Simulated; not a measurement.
All numbers below come from an electronic-structure code, DFT PBE, scalar-relativistic, plane waves, PAW. All cells share a 420 eV cutoff and Γ-centred k meshes spaced at most about 0.3 Å⁻¹ (about 0.25 or finer for metals, 2π included). No spin polarisation.

Each guess is relaxed in cell and atoms at zero pressure, on a coarse mesh first where it starts far from rest and then on a converged one. The steps can't lower the symmetry of the start, but it can rise. Energies are static (0 K, no zero-point motion).

Two unrelaxed guesses for NbPdSe4:

A.

```xyz
6
Lattice="3.2538 0.0000 0.0000 0.0000 3.2538 0.0000 0.0000 0.0000 12.2614" Properties=species:S:1:pos:R:3 pbc="T T T"
Nb    0.0000    0.0000    6.1307
Pd    0.0000    0.0000    0.0000
Se    1.6269    1.6269    4.4697
Se    1.6269    1.6269   10.5980
Se    1.6269    1.6269    1.6634
Se    1.6269    1.6269    7.7918
```

B.

```xyz
6
Lattice="4.0482 0.0000 0.0000 -2.0241 3.5059 0.0000 0.0000 0.0000 8.4155" Properties=species:S:1:pos:R:3 pbc="T T T"
Nb    0.0000    0.0000    0.0000
Pd    0.0000    0.0000    4.2077
Se    0.0000    2.3373    6.2550
Se    0.0000    2.3373    2.1605
Se    2.0241    1.1686    6.2550
Se    2.0241    1.1686    2.1605
```

Question: Where do they end, and which end is lower?

Answer: A ends lower, by 0.61 eV/atom. A: P4/mmm at 21.6 Å³/atom → P4/mmm at 23.3 Å³/atom; B: P6/mmm at 19.9 Å³/atom → P6/mmm at 19.2 Å³/atom. Counting Se atoms around Nb and Pd (those within 1.25 times the shortest such distance or 1.15 times the sum of covalent radii; the shortest distance is added where it is long for a bond), the end of A has Nb 8, Pd 8 and the end of B has Nb 12, Pd 12 from 3.2 Å. The end of B holds Se–Se nets (shortest 2.63 Å); in the end of A the shortest Se–Se distance is 3.12 Å. End of A. Conventional cell: a = 3.121 Å, c = 14.346 Å. Around Nb lie 8 Se at 2.73 Å and 4 Nb at 3.12 Å; around Pd lie 8 Se at 2.77 Å and 4 Pd at 3.12 Å; Se on its first site is surrounded by 4 Nb at 2.73 Å and 5 Se at 3.12–3.22 Å; 1 more site not described. End of B. Conventional cell: a = 4.751 Å, c = 5.884 Å. Nb is surrounded by 2 Pd at 2.94 Å and 12 Se at 3.04 Å; around Pd lie 2 Nb at 2.94 Å and 12 Se at 3.19 Å; Se is surrounded by 4 Se at 2.63–2.74 Å, 3 Nb at 3.04 Å, 3 Pd at 3.19 Å and 1 Se at 3.26 Å.

Ends held by symmetry can be saddle points. Neither end is the lowest form computed: that has Nb and Pd ordered on cadmium iodide sites, space group P-3m1 (No. 164) and lies 279 meV/atom below the better end. No dispersion correction is applied, so the spacing and binding between layers, chains or molecules are poorly described (P4/mmm), and this can change margins and order among such cells. In P4/mmm, P6/mmm an odd number of electrons in the primitive cell allows no gap without spin; a larger cell or a magnetic state could open one. A magnetic state wasn't ruled out in cells without spin, among them P4/mmm, P6/mmm. Some types were kept out of the candidates beforehand, so the set may lack a known form.
